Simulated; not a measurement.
Computed with DFT PBE, scalar-relativistic, plane waves, PAW, and for the lanthanide a 4f-in-core norm-conserving potential. All cells share a 660 eV cutoff and Γ-centred k meshes spaced at most about 0.3 Å⁻¹ (2π included). No spin polarisation in the final relaxations.

All energies are static (0 K, no zero-point motion). All come from trial cells, and lower structures may exist.

Problem. Which of these relaxed structures of PrBr3 is the lowest in energy?
A.

Space group Pm-3n (No. 223). a = 6.038 Å, b = 6.038 Å, c = 6.038 Å, α = 90.00°, β = 90.00°, γ = 90.00°
| atom | site | symmetry | x | y | z |
| --- | --- | --- | --- | --- | --- |
| Pr | 2a | m-3. | 0.0000 | 0.0000 | 0.0000 |
| Br | 6c | -4m.2 | 0.2500 | 0.0000 | 0.5000 |

B.

Space group Fm-3m (No. 225). a = 7.545 Å, b = 7.545 Å, c = 7.545 Å, α = 90.00°, β = 90.00°, γ = 90.00°
```
atom  site  symmetry       x       y       z
  Pr    4a      m-3m  0.0000  0.0000  0.0000
  Br    8c      -43m  0.2500  0.7500  0.7500
  Br    4b      m-3m  0.5000  0.0000  0.0000
```

C.

Space group Pm-3m (No. 221). a = 5.836 Å, b = 5.836 Å, c = 5.836 Å, α = 90.00°, β = 90.00°, γ = 90.00°
| atom | site | symmetry | x | y | z |
| --- | --- | --- | --- | --- | --- |
| Pr | 1b | m-3m | 0.5000 | 0.5000 | 0.5000 |
| Br | 3c | 4/mm.m | 0.0000 | 0.5000 | 0.5000 |

D.

Space group Cc (No. 9). a = 14.617 Å, b = 5.929 Å, c = 7.582 Å, α = 90.00°, β = 100.35°, γ = 90.00°
| atom | site | symmetry | x | y | z |
| --- | --- | --- | --- | --- | --- |
| Pr | 4a | 1 | 0.1882 | 0.3605 | 0.5112 |
| Br | 4a | 1 | 0.1882 | 0.1147 | 0.1554 |
| Br | 4a | 1 | 0.3277 | 0.5915 | 0.3401 |
| Br | 4a | 1 | 0.0488 | 0.5915 | 0.2436 |

Solution. D. It has space group Cc (No. 9); the next, C, with the ReO3 type, space group Pm-3m (No. 221), lies 41 meV/atom higher. Counting Br atoms around Pr (those within 1.25 times the shortest such distance or 1.15 times the sum of covalent radii, 1.27 where that leaves under three), the lowest has Pr 7 and the next has Pr 6.

Weakly bound directions are ill-defined at this level, which has no dispersion term (Cc), and this can change margins and order among such cells. Cells relaxed within their symmetry can be saddle points. The Cc cell of PrBr3 came from shaking the Fm-3m one. The part of the Crystallography Open Database at hand lists PrBr3 in space group No. 176, which no cell shown has. Some structure types and database cells were kept out of the candidates from the start, so a known form may be missing.

The lanthanide is trivalent by construction, without f bands, f moments or other valences.

Cost: 4 of the runs behind this (PBE cell relaxation; inputs of 4 to 8 atoms) needed 22 s to 2 min of wall time each, on one thread of Intel Xeon at 2.7 GHz. Launch command: `dft run input.yaml --threads 1 --pin off --max-ram 2560MiB --backend cpu --events-out ev --progress --plain --runs-dir out`. The hosts were shared, and the program was a development build.
